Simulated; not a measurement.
Computed with DFT PBE, scalar-relativistic, plane waves, PAW. All cells share a 420 eV cutoff and Γ-centred k meshes spaced at most about 0.3 Å⁻¹ (about 0.25 or finer for metals, 2π included). Spin is collinear.

These are static total energies at zero pressure.

Two forms of Gd2ZrN3 were relaxed alike.

A. (parallel moments up to 6.8 μB)

```yaml
crystal:
  lattice:
    - [3.42768, 0.00000, 0.00000]
    - [0.00000, 3.42768, 0.00000]
    - [0.00000, 0.00000, 14.56266]
  atoms:
    - { symbol: Zr, position: [0.50000, 0.00000, 0.07968] }
    - { symbol: Zr, position: [0.00000, 0.50000, 0.92032] }
    - { symbol: Gd, position: [0.00000, 0.50000, 0.24200] }
    - { symbol: Gd, position: [0.00000, 0.50000, 0.58531] }
    - { symbol: Gd, position: [0.50000, 0.00000, 0.41469] }
    - { symbol: Gd, position: [0.50000, 0.00000, 0.75800] }
    - { symbol: N, position: [0.50000, 0.00000, 0.23381] }
    - { symbol: N, position: [0.00000, 0.50000, 0.41331] }
    - { symbol: N, position: [0.50000, 0.00000, 0.58669] }
    - { symbol: N, position: [0.50000, 0.00000, 0.92496] }
    - { symbol: N, position: [0.00000, 0.50000, 0.07504] }
    - { symbol: N, position: [0.00000, 0.50000, 0.76619] }
```

B. (parallel moments up to 6.8 μB)

```yaml
crystal:
  lattice:
    - [-1.71446, 1.71446, 7.25299]
    - [1.71446, -1.71446, 7.25299]
    - [1.71446, 1.71446, -7.25299]
  atoms:
    - { symbol: Zr, position: [0.00000, 0.00000, 0.00000] }
    - { symbol: Gd, position: [0.33629, 0.33629, 0.00000] }
    - { symbol: Gd, position: [0.66371, 0.66371, 0.00000] }
    - { symbol: N, position: [0.15667, 0.15667, 0.00000] }
    - { symbol: N, position: [0.84333, 0.84333, 0.00000] }
    - { symbol: N, position: [0.50000, 0.50000, 0.00000] }
```

Problem. Which form is favoured at zero pressure, and by what margin per atom?

Solution. B is lower, by 6 meV/atom. A has Zr and Gd ordered on rock salt sites, space group P4/nmm (No. 129), 14.3 Å³/atom and no gap on its mesh; B has Zr and Gd ordered on rock salt sites, space group I4/mmm (No. 139), 14.2 Å³/atom and no gap. In A, Zr has 2 N at 2.24–2.25 Å, 4 N at 2.42 Å, 8 Zr at 3.36–3.43 Å and 4 Gd at 3.39 Å; Gd on its first site has 6 N at 2.43–2.49 Å and 4 Zr at 3.39 Å; N on its first site is surrounded by 1 Zr at 2.24 Å, 4 Gd at 2.43 Å and 1 Gd at 2.63 Å; 3 more sites not described. In B, Zr has 2 N at 2.27 Å, 4 N at 2.42 Å and 8 Gd at 3.39 Å; Gd is surrounded by 5 N at 2.37–2.43 Å, 1 N at 2.61 Å and 4 Zr at 3.39 Å; around N on a site of symmetry 4mm lie 1 Zr at 2.27 Å, 4 Gd at 2.43 Å and 1 Gd at 2.61 Å; 1 more site not described. Both come from invented guesses. The lowest form computed isn't among them: it has Zr and Gd ordered on rock salt sites, space group P-3m1 (No. 164), 14.1 Å³/atom and lies 42 meV/atom below the best shown.

The k mesh leaves some 4 meV/atom of noise in the energy of each metallic cell. The 4f shell of Gd is treated without a Hubbard U, which places its levels poorly. The magnetic state reached may not be the lowest. Cells relaxed within their symmetry can be saddle points. Some candidate types were left out of the draw beforehand, so a known form may be missing.
